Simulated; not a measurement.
# TaTe₃: from a trial structure to a relaxed crystal

Theory: DFT PBE, scalar-relativistic, plane waves, PAW. Cutoff 420 eV, Γ-centred k mesh, Gaussian smearing, no spin polarisation in the final step.

The start puts TaTe₃ on the Cu3Au (L1_2) structure type (Pm-3m, No. 221), with Ta in place of Au, Te in place of Cu, at a guessed volume.

```
CELL_PARAMETERS angstrom
4.83103 0.00000 0.00000
0.00000 4.83103 0.00000
0.00000 0.00000 4.83103
ATOMIC_POSITIONS crystal
Ta 0.00000 0.00000 0.00000
Te 0.00000 0.50000 0.50000
Te 0.50000 0.00000 0.50000
Te 0.50000 0.50000 0.00000
```

Cell and atoms relax at zero pressure; the relaxation can't lower the symmetry of the start. After a coarse first stage the cell is made exact in the group found at 0.06 Å.

The zero of energy is the elements' standard structures at the same level; no fitted shifts are applied.

Q: Describe the relaxed structure.

A: It keeps Pm-3m (No. 221). The result has the Cu3Au (L1_2) structure. Conventional cell: a = 4.638 Å. Around Ta lie 12 Te at 3.28 Å; around Te lie 4 Ta at 3.28 Å and 8 Te at 3.28 Å.

```
Ta Te
1.0
     4.63824    0.00000    0.00000
     0.00000    4.63824    0.00000
     0.00000    0.00000    4.63824
Ta Te
1 3
Direct
  0.00000 0.00000 0.00000
  0.00000 0.50000 0.50000
  0.50000 0.00000 0.50000
  0.50000 0.50000 0.00000
```

Q: What are its volume, energy, density and gap?

A: The volume per atom is 24.95 Å³. The density is 9.38 g/cm³, the energy over the elements is 0.88 eV/atom and the gap on the 10×10×10 mesh is 0 eV (a metal).

The final run used a 10×10×10 mesh on its 4-atom cell and 0.10 eV smearing. The k mesh leaves about 4 meV/atom of noise in metals. Spin–orbit coupling is left out. A structure relaxed within its symmetry needn't be a true minimum. The steps took about 50 core-seconds in all.

Cost: 3 runs of about 0.78 core-minutes in all, on Arm Neoverse V2 (shared hosts).